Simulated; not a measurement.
## B started on a Cs site and B started on a Cs site, 8.32 Å apart on the ideal sites in cubic perovskite CsPbBr3, 40 atoms, charge 0

All numbers come from an electronic-structure code (PAW, plane waves, no spin–orbit coupling) at the single k point (¼, ¼, ¼) without its symmetry partners. The atoms were relaxed with PBEsol in a fixed cell; other functionals are single points on those atoms unless said otherwise. The valence top and gap of the host come from its small cell on a dense mesh, with the band extrema sought between the mesh points, lined up by the mean potential, PBEsol gap 1.44 eV, HSE06 gap 2.14 eV.

Cell: a = 11.763 Å, b = 11.763 Å, c = 11.763 Å, α = 90.00°, β = 90.00°, γ = 90.00°.

Nearest atoms after relaxation, from the placed atom (for vacancies from the middle of the vacant sites): Br at 2.39 Å, Br at 2.40 Å, Br at 2.48 Å, Pb at 3.49 Å.

Chemical potentials μ are those of reference phases of the elements at zero temperature by the same functional (the usual solids, diamond for C, grey Sn, and the molecules H2, N2, O2, F2, Cl2, Br2 and S8).

| functional | E(defect) − E(host) − Σ nμ + q·E_VBM (eV) | monopole (eV) | alignment (eV) | formation energy at E_F = VBM (eV) | moment (μB) | wall time, shared host |
| --- | --- | --- | --- | --- | --- | --- |
| PBEsol | 14.10 | 0.00 | 0.00 | 14.10 | 0 (no spin) | 40 s on NVIDIA GB300 (relaxation) |
| HSE06 | 14.56 | 0.00 | 0.00 | 14.56 | 0 (no spin) | 27 s on NVIDIA GB300 |

HSE06 one-electron levels near the gap (the ten most localised at most), from the host's valence top:

| level (eV) | spin | filling | atoms sharing it | element of the atom with most weight |
| --- | --- | --- | --- | --- |
| 2.34 | both | 0.00 | 15.3 | spread |
| 2.40 | both | 0.00 | 17.2 | spread |

All elements are taken at their own reference at once; growth conditions shift these energies, within the limits that competing phases set.

The ideal cubic host may itself distort, and that gain is in these energies.

One k point and a cell of this size can leave errors of several tenths of an eV in such numbers.
